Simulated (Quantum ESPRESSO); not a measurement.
An input for Quantum ESPRESSO 7.5 (WI3F):

File pw.in:

```
&CONTROL
  calculation = 'scf'
  prefix = 'pwscf'
  outdir = './tmp'
  pseudo_dir = './pseudo'
  tprnfor = .true.
  tstress = .true.
  disk_io = 'low'
/
&SYSTEM
  ibrav = 0
  nat = 5
  ntyp = 3
  ecutwfc = 90
  nbnd = 62
  input_dft = 'sla+pw+psx+psc+vv10'
  occupations = 'smearing'
  smearing = 'fd'
  degauss = 0.00999582
  lspinorb = .true.
/
&ELECTRONS
  conv_thr = 1d-09
  electron_maxstep = 80
  mixing_beta = 0.5
/
ATOMIC_SPECIES
W    183.8400 W.upf
I    126.9045 I.upf
F     18.9984 F.upf
CELL_PARAMETERS angstrom
   5.1979550800    0.0000000000    0.0000000000
   0.0000000000    5.1979550800    0.0000000000
   0.0000000000    0.0000000000    5.1979550800
ATOMIC_POSITIONS crystal
W      0.0000000000    0.0000000000    0.0000000000
I      0.5000000000    0.0000000000    0.0000000000
I      0.0000000000    0.5000000000    0.0000000000
I      0.0000000000    0.0000000000    0.5000000000
F      0.5000000000    0.5000000000    0.5000000000
K_POINTS automatic
5 5 5 0 0 0
```

Potentials or basis: PseudoDojo 0.4 SR PBE stringent.

Command:

```console
$ OMP_NUM_THREADS=1 pw.x -in pw.in > pw.out
```

Question: How does this run end?

Answer: The run stopped without a result. It printed:

pw.out:

```text
This program is part of the open-source Quantum ESPRESSO suite
     for quantum simulation of materials; please cite
         "P. Giannozzi et al., J. Phys.:Condens. Matter 21 395502 (2009);
         "P. Giannozzi et al., J. Phys.:Condens. Matter 29 465901 (2017);
         "P. Giannozzi et al., J. Chem. Phys. 152 154105 (2020);
     in publications or presentations arising from this work. More details at

     IMPORTANT: XC functional enforced from input :
     Exchange-correlation= SLA+PW+PSX+PSC+VV10
                           (   1   4  10   8  26   0   0)
     Any further DFT definition will be discarded
     Please, verify this is what you really want

 %%%%%%%%%%%%%%%%%%%%%%%%%%%%%%%%%%%%%%%%%%%%%%%%%%%%%%%%%%%%%%%%%%%%%%%%%%%%%%
     Error in routine setup (1):
     spin orbit requires a non collinear calculation
 %%%%%%%%%%%%%%%%%%%%%%%%%%%%%%%%%%%%%%%%%%%%%%%%%%%%%%%%%%%%%%%%%%%%%%%%%%%%%%

     stopping ...
```

Run time: the Quantum ESPRESSO run behind this (5 atoms in its input) lasted 0.08 s of wall time on one thread of Intel Xeon Platinum 8488C (Sapphire Rapids). The host was shared with other jobs.
